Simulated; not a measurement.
AlGa3As4, ordered on the zincblende lattice (P-43m) with 8 atoms a cell, relaxed with r2SCAN: it is cubic, P-43m (No. 215); conventional cell a = 5.670 Å, 22.79 Å³ an atom. Al is surrounded by 4 As at 2.45 Å; As is surrounded by 1 Al at 2.45 Å and 3 Ga at 2.46 Å; Ga is surrounded by 4 As at 2.46 Å. The primitive cell holds 8 atoms in 182.29 Å³. All values are calculated for a non-magnetic cell, which may be hypothetical.

Computed values: Without spin-orbit coupling PBE's valence top is a threefold level at Γ and the gap is 0.801 eV; with it the level splits into four states above two, Δ₀ = 0.322 eV apart. HSE06 (4×4×4) gives a least gap of 1.67 eV, direct. In PBE's bands the lowest conduction level rises by 0.183 eV from Γ to the point 0.0554 1/Å along Γ–X; the direct gap at Γ is 0.80 eV. r2SCAN's ε∞ is 10.63.

**Question.** What is the density?

**Answer.** The cell holds 1 Al, 4 As, 3 Ga: M = 1×26.982 + 4×74.922 + 3×69.723 = 535.84 u in V = 182.29 Å³. ρ = 1.66054 × M/V = 1.66054 × 535.84/182.29 = 4.881 g/cm³, for the static r2SCAN lattice.

**Question.** If the centre of gravity stays and the conduction band doesn't move, what gap follows with spin-orbit coupling?

**Answer.** The fourfold level rises by Δ₀/3 = 0.107 eV and the twofold one falls by 2Δ₀/3, so E_g ≈ 0.801 − 0.107 = 0.694 eV. The PBE+SOC run gives 0.697 eV, +0.004 eV from the estimate.

**Question.** At what wavelength does absorption set in by HSE06, excitons left aside?

**Answer.** λ = 1239.84 eV nm/E: 742 nm for the least gap.

**Question.** Estimate the electron mass at Γ from the rise of PBE's conduction level.

**Answer.** A parabola gives m*/mₑ = (ħ²/2mₑ) k²/ΔE = 3.810 × 0.0554²/0.183 = 0.064. The band flattens away from Γ; with E(1 + E/E_g) = ħ²k²/2m* the mass at the edge is 0.064/(1 + 0.183/0.80) = 0.052 (1/E_g is only a rough value for the bending). It is PBE's mass, and a gap that is too small makes it too light.

**Question.** What refractive index and reflectivity at normal incidence follow, below the gap and above the phonons?

**Answer.** n = √10.63 = 3.260; R = ((n − 1)/(n + 1))² = (2.260/4.260)² = 28.1 % a face.

Only the levels marked +SOC include spin-orbit coupling.

The meshes of the hybrids are coarse, so their gaps aren't converged to the digits shown.

For a response run the program warns that the ground state's bands aren't all converged, so ε∞ carries an extra error.

Time and hardware: 6 timed runs behind this (inputs of 8 atoms) took 8.5 to 80 s of wall time each (median 23 s), on 2 threads of AMD EPYC 7R13 (Zen 3), plus one NVIDIA H100 GPU for 3 of the runs. Of these: PBE band structure, 15 s on 2 threads; PBE relaxation, 20 s on 2 threads; r2SCAN relaxation, 25 s on 2 threads; HSE06 single point, 80 s on one NVIDIA H100 GPU, with 2 threads. Each time covers all that its run computed. The hosts were shared, and the program was a development build.
